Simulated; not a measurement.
Method: DFT PBE, scalar-relativistic, plane waves, PAW. Settings: cutoff 420 eV, Γ-centred meshes spaced at most about 0.3 Å⁻¹, and about 0.25 Å⁻¹ or finer for metals (2π included), Gaussian smearing. No spin polarisation.

Temperature and zero-point effects are left out.

Question: Which of these relaxed structures of Zr3F2 is the lowest in energy?
1.

```
Zr F
1.0
     4.50753    0.00000    0.00000
     0.00000    4.50753    0.00000
     0.00000    0.00000    4.50753
Zr F
3 2
Cartesian
  0.0000 2.2538 2.2538
  2.2538 0.0000 2.2538
  2.2538 2.2538 0.0000
  2.2538 2.2538 2.2538
  0.0000 0.0000 0.0000
```

2.

```
Zr F
1.0
     2.77311    1.60106    3.21445
    -2.77311    1.60106    3.21445
     0.00000   -3.20211    3.21445
Zr F
3 2
Direct
  0.50000 0.14987 0.85013
  0.85013 0.50000 0.14987
  0.14987 0.85013 0.50000
  0.32357 0.32357 0.32357
  0.67643 0.67643 0.67643
```

Answer: 2. The other, cell 1, lies 0.58 eV/atom higher. Forms: cell 2 R32; cell 1 Pm-3m. Counting F atoms around Zr (those within 1.25 times the shortest such distance or 1.15 times the sum of covalent radii; a plus sign parts nearer from farther groups): cell 2 has Zr 2+2; cell 1 has Zr 2. Both come from invented guesses. The lowest form computed isn't among them: it has space group R-3c (No. 167), 17.9 Å³/atom and lies 268 meV/atom below the best shown.

Cells relaxed within their symmetry can be saddle points. Some candidate types were left out of the draw beforehand, so a known form may be missing.
